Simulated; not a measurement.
Level of theory: DFT PBE, scalar-relativistic, plane waves, PAW. All cells share a 420 eV cutoff and Γ-centred k meshes spaced at most about 0.3 Å⁻¹ (about 0.25 or finer for metals, 2π included). No spin polarisation.

Each guess is relaxed in cell and atoms at zero pressure, on a coarse mesh first where it starts far from rest and then on a converged one. The steps can't lower the symmetry of the start, but it can rise. Energies are static (0 K, no zero-point motion).

Two unrelaxed guesses for In2BAs3:

Guess 1.

Space group I4/mmm (No. 139). a = 5.720 Å, b = 5.720 Å, c = 8.379 Å, α = 90.00°, β = 90.00°, γ = 90.00°
```csv
atom,site,symmetry,x,y,z
In,4c,mmm.,0.0000,0.5000,0.0000
B,2b,4/mmm,0.5000,0.5000,0.0000
As,4e,4mm,0.5000,0.5000,0.2517
As,2a,4/mmm,0.0000,0.0000,0.0000
```

Guess 2.

Space group Cmmm (No. 65). a = 5.049 Å, b = 7.868 Å, c = 4.097 Å, α = 90.00°, β = 90.00°, γ = 90.00°
```csv
atom,site,symmetry,x,y,z
In,4g,2mm,0.8313,0.0000,0.0000
B,2a,mmm,0.0000,0.0000,0.0000
As,2d,mmm,0.0000,0.0000,0.5000
As,2c,mmm,0.5000,0.0000,0.5000
As,2b,mmm,0.5000,0.0000,0.0000
```

**Question.** Do they relax into the same structure? If not, which is lower?

**Answer.** No. Guess 1 ends lower, by 120 meV/atom. Guess 1: I4/mmm at 22.8 Å³/atom → I4/mmm at 24.3 Å³/atom; Guess 2: Cmmm at 13.6 Å³/atom → Cmmm at 26.3 Å³/atom. The shortest distance is 1.93 Å (B–As) in the end of guess 1 and 2.31 Å (In–B) in the end of guess 2. The end of guess 2 holds As–As nets (shortest 2.48 Å); in the end of guess 1 the shortest As–As distance is 3.03 Å. End of guess 1. Conventional cell: a = 5.416 Å, c = 9.925 Å. In has 2 As at 2.71 Å, 2 B at 2.71 Å and 4 As at 3.33 Å; B is surrounded by 2 As at 1.93 Å and 4 In at 2.71 Å; around As on a site of symmetry 4mm lie 1 B at 1.93 Å and 1 As at 3.03 Å; 1 more site not described. End of guess 2. Conventional cell: a = 5.036 Å, b = 12.665 Å, c = 4.955 Å. In has 1 B at 2.31 Å; around B lie 2 In at 2.31 Å and 4 As at 2.48–2.52 Å; As on its first site has 2 B at 2.48 Å and 2 As at 2.52 Å; 2 more sites not described.

Ends held by symmetry can be saddle points. Neither end is the lowest form computed: that has space group P-4m2 (No. 115) and lies 40 meV/atom below the better end. Even the lowest of the cells shown lies +0.49 eV/atom against the elements. Weakly bound directions are ill-defined at this level, which has no dispersion term (I4/mmm), and this can change margins and order among such cells. Some structure types and database cells were kept out of the candidates from the start, so a known form may be missing.
